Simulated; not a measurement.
A crystal relaxed with r2SCAN has space group Pm (No. 6) and a = 4.556 Å, b = 4.327 Å, c = 6.303 Å, β = 93.2°.

```csv
atom,site,x,y,z
Sn,1a,0.0060,0.0000,0.9970
Xx,1a,0.0665,0.0000,0.4802
Ge,1b,0.4705,0.5000,0.5165
Xx,1b,0.5410,0.5000,0.9643
```

r2SCAN gives a direct gap of 0.21 eV at D. HSE06 gives a direct gap of 0.33 eV at D. The PBE gap is direct at D: 0.14 eV. Meshes: r2SCAN 6×6×4, HSE06 4×4×4, PBE 6×6×4.

Task: Which element is Xx?
A. O
B. S
C. Se
D. Te

Result: D. Xx is Te: a 4-atom cell of SnGeTe2 built on rhombohedral GeTe (relaxed group Pm). Sn has 6 Te at 3.03–3.28 Å; Te has 2 Ge at 2.84 Å and 2 Sn at 3.04–3.28 Å; Ge has 3 Te at 2.82–2.84 Å; Te has 1 Ge at 2.82 Å and 4 Sn at 3.03–3.27 Å.

Simulation only: spin-unpolarised, and no claim that this is the phase found in nature.

Spin-orbit coupling is left out, which matters wherever the heavy atoms make up the band edges.

The meshes of the hybrids are coarse, so their gaps aren't converged to the digits shown.

Time and hardware: 5 timed runs behind this (inputs of 4 atoms) took 16 to 96 s of wall time each (median 55 s), on 2 threads of AMD EPYC 7R13 (Zen 3), plus one NVIDIA H100 GPU for one of the runs. The hosts were shared, and the program was a development build.
